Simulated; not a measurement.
**fluorite-structured ZrH₂**

The computed numbers are results of PBE, scalar-relativistic (no spin polarisation) in a plane-wave PAW code at 420 eV, 12×12×12 k-mesh, Gaussian smearing of 0.05 eV. The datasets are the program's generated set soft_2.

```xyz
3
Lattice="0.0000 2.4043 2.4043 2.4043 0.0000 2.4043 2.4043 2.4043 0.0000" Properties=species:S:1:pos:R:3 pbc="T T T"
Zr    0.0000    0.0000    0.0000
H     1.2021    1.2021    1.2021
H     3.6064    3.6064    3.6064
```

This is a trial structure; measured cells of the compound in the Crystallography Open Database are in space group I4/mmm.

The cell above was scaled in volume, its shape and atoms being fixed by the lattice's symmetry. Energies are counted from the cell above.

The cell is relaxed to zero pressure at this level.

| V (Å³/atom) | ΔE (meV/atom) | P from the stress (GPa) |
| --- | --- | --- |
| 8.756 | 12.55 | 8.37 |
| 8.895 | 6.41 | 5.83 |
| 9.080 | 1.50 | 2.73 |
| 9.265 | 0.00 | -0.07 |
| 9.450 | 1.58 | -2.61 |
| 9.636 | 5.96 | -4.91 |
| 9.914 | 17.20 | -7.95 |
| 10.192 | 33.34 | -10.58 |

Task: Do the energies and the pressures agree? Compare −ΔE/ΔV between neighbouring points (1 meV/Å³ = 0.1602 GPa) with the mean of their pressures.

Result: 
| interval (Å³/atom) | −ΔE/ΔV (GPa) | mean P (GPa) |
| --- | --- | --- |
| 8.76 to 8.89 | 7.1 | 7.1 |
| 8.89 to 9.08 | 4.2 | 4.3 |
| 9.08 to 9.27 | 1.3 | 1.3 |
| 9.27 to 9.45 | -1.4 | -1.3 |
| 9.45 to 9.64 | -3.8 | -3.8 |
| 9.64 to 9.91 | -6.5 | -6.4 |
| 9.91 to 10.19 | -9.3 | -9.3 |
They differ by 0.04 GPa at most.

Task: What do the two routes give for V0, B0 and B0′?

Result: A third-order Birch–Murnaghan fit of the energies: V0 = 9.26 Å³/atom, B0 = 134 GPa, B0′ = 4.0. A polynomial of P in ln V, with B = −dP/d ln V at P = 0: V0 = 9.26 Å³/atom, B0 = 134 GPa, B0′ = 4.0.

B0·V0 = 133.6 GPa × 9.26 Å³ = 7.72 eV/atom sets the scale: near the minimum ΔE ≈ ½ B0 V0 x², with x = V/V0 − 1, and a pressure of 1.3 GPa squeezes the volume by about 1 %. At the ends of the curve: x = −5.4 % predicts 11.4 meV/atom and the run gives 12.5; x = +10.1 % predicts 39.1 meV/atom and the run gives 33.3. The curve is steeper than the parabola on the compressed side and flatter on the expanded side: the bulk modulus rises with pressure. The run is a metal.

Cost: 8 of the runs behind this (PBE single point; inputs of 3 atoms) needed 0.77 to 11 s of wall time each (median 0.8 s), on 2 threads of Arm Neoverse V1. Launch command: `dft run input.yaml --threads 2 --pin off --max-ram 2662MiB --backend cpu --events-out ev --progress --plain --runs-dir out`. The hosts were shared, so the times are rough. The program was a development build.
